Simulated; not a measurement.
Ga2SbAs (ordering on wurtzite): the band gap by level of theory

All numbers come from an electronic-structure code. No magnetic order and no zero-point or thermal motion; the cell was built from a prototype and may be hypothetical.

The cell is Ga2SbAs, ordered on the wurtzite lattice (P3m1) with 4 atoms a cell; cell and atoms were relaxed with r2SCAN. It is trigonal, P3m1 (No. 156); conventional cell a = 4.165 Å, c = 6.870 Å, 25.81 Å³ an atom. As has 4 Ga at 2.46–2.52 Å; Sb has 4 Ga at 2.60–2.66 Å; Ga has 1 As at 2.46 Å and 3 Sb at 2.60 Å; Ga has 3 As at 2.52 Å and 1 Sb at 2.66 Å.

```cif
data_structure
_symmetry_space_group_name_H-M 'P3m1'
_symmetry_Int_Tables_number 156
_cell_length_a 4.1654
_cell_length_b 4.1654
_cell_length_c 6.8698
_cell_angle_alpha 90.000
_cell_angle_beta 90.000
_cell_angle_gamma 120.000
_cell_volume 103.23
loop_
_atom_site_label
_atom_site_type_symbol
_atom_site_symmetry_multiplicity
_atom_site_Wyckoff_symbol
_atom_site_fract_x
_atom_site_fract_y
_atom_site_fract_z
_atom_site_occupancy
As1 As 1 c 0.66667 0.33333 0.99939 1
Sb1 Sb 1 b 0.33333 0.66667 0.49858 1
Ga1 Ga 1 c 0.66667 0.33333 0.64068 1
Ga2 Ga 1 b 0.33333 0.66667 0.11135 1
```

Relaxed lattice by functional, symmetry kept:
```tsv
functional	k mesh	a (Å)	c (Å)	volume (Å³/atom)
PBE	6×6×4	4.225	6.950	26.86
r2SCAN	6×6×4	4.165	6.870	25.81
```

Gaps on the r2SCAN cell, each the least over its mesh and the special points:

| level | k mesh | gap (eV) | kind | edges | least direct gap (eV) | rough cost |
| --- | --- | --- | --- | --- | --- | --- |
| PBE | 12×12×4 | none (overlap 0.09) | – | – | – | 40 core-seconds |
| PBE+SOC | 12×12×4 | 0.02 | direct | Γ–A (0.50) | 0.02 | 3 core-minutes |
| r2SCAN | 12×12×4 | 0 | – | – | – | 80 core-seconds |

All runs use a smearing of 0.02 eV.
Wave cutoffs: 420 eV, 500 eV (r2SCAN).
Costs come from shared machines and give only the order; PBE's includes the band path.

r2SCAN gives a gap of zero: filled and empty bands touch at Γ. With PBE+SOC the gap is 0.02 eV and direct, at Γ–A (0.50 of the way from Γ). (With 0.02 eV of smearing so small a gap leaves both edges partly filled, and it could close between the points sampled.)

The levels disagree on the kind of gap: direct with PBE+SOC; zero gap with r2SCAN; no gap with PBE.

Only the levels marked +SOC include spin-orbit coupling.
